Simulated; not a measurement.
The calculation used DFT PBE, scalar-relativistic, plane waves, PAW. Cutoff 420 eV, Γ-centred meshes of about 0.25 Å⁻¹ or finer for metals and 0.3 Å⁻¹ for insulators (2π included), Gaussian smearing. No spin polarisation.

All energies are static (0 K, no zero-point motion).

Two forms of LuH2 were relaxed alike.

1.

```yaml
crystal:
  lattice:
    - [3.37605, 0.00000, 0.00000]
    - [0.00000, 3.37605, 0.00000]
    - [0.00000, 0.00000, 5.35575]
  atoms:
    - { symbol: Lu, position: [0.00000, 0.50000, 0.73731] }
    - { symbol: Lu, position: [0.50000, 0.00000, 0.26269] }
    - { symbol: H, position: [0.00000, 0.00000, 0.00000] }
    - { symbol: H, position: [0.50000, 0.50000, 0.00000] }
    - { symbol: H, position: [0.00000, 0.50000, 0.33553] }
    - { symbol: H, position: [0.50000, 0.00000, 0.66447] }
```

2.

```yaml
crystal:
  lattice:
    - [3.52728, 0.00000, 0.00000]
    - [-1.76364, 3.05472, 0.00000]
    - [0.00000, 0.00000, 6.17366]
  atoms:
    - { symbol: Lu, position: [0.33333, 0.66667, 0.01357] }
    - { symbol: Lu, position: [0.66667, 0.33333, 0.51357] }
    - { symbol: H, position: [0.00000, 0.00000, 0.42998] }
    - { symbol: H, position: [0.00000, 0.00000, 0.92998] }
    - { symbol: H, position: [0.33333, 0.66667, 0.66335] }
    - { symbol: H, position: [0.66667, 0.33333, 0.16335] }
```

Task: Which form is favoured at zero pressure, and by what margin per atom?

Result: Cell 2 is lower, by 17 meV/atom. Cell 1 has the Cu2Sb type, space group P4/nmm (No. 129), 10.2 Å³/atom and no gap on its mesh; cell 2 has space group P6_3mc (No. 186), 11.1 Å³/atom and no gap. Counting H atoms around Lu (those within 1.25 times the shortest such distance or 1.15 times the sum of covalent radii; a plus sign parts nearer from farther groups), cell 1 has Lu 5+4 and cell 2 has Lu 7. The lower one is the more open, so pressure narrows the difference. Both come from trial cells of a structure search, whose lowest cell (fluorite type, Fm-3m, 10.5 Å³/atom) lies 186 meV/atom below the lower of the two. The part of the Crystallography Open Database at hand lists LuH2 in space group No. 225, which no cell shown has.

The k mesh leaves some 4 meV/atom of noise in the energy of each metallic cell. With hydrogen, zero-point motion can shift such differences by 10 meV/atom or more. Cells relaxed within their symmetry can be saddle points. Some structure types and database cells were kept out of the candidates from the start, so a known form may be missing.

Time and hardware: 3 of the runs behind this (PBE cell relaxation; inputs of 3 to 6 atoms) took 25 s to 4.6 min of wall time each, on one thread of Intel Xeon at 2.5 GHz (Skylake/Cascade Lake). Launch command: `dft run input.yaml --threads 1 --pin off --max-ram 2560MiB --backend cpu --events-out ev --progress --plain --runs-dir out`. The hosts were shared, so the times are rough. The program was a development build.
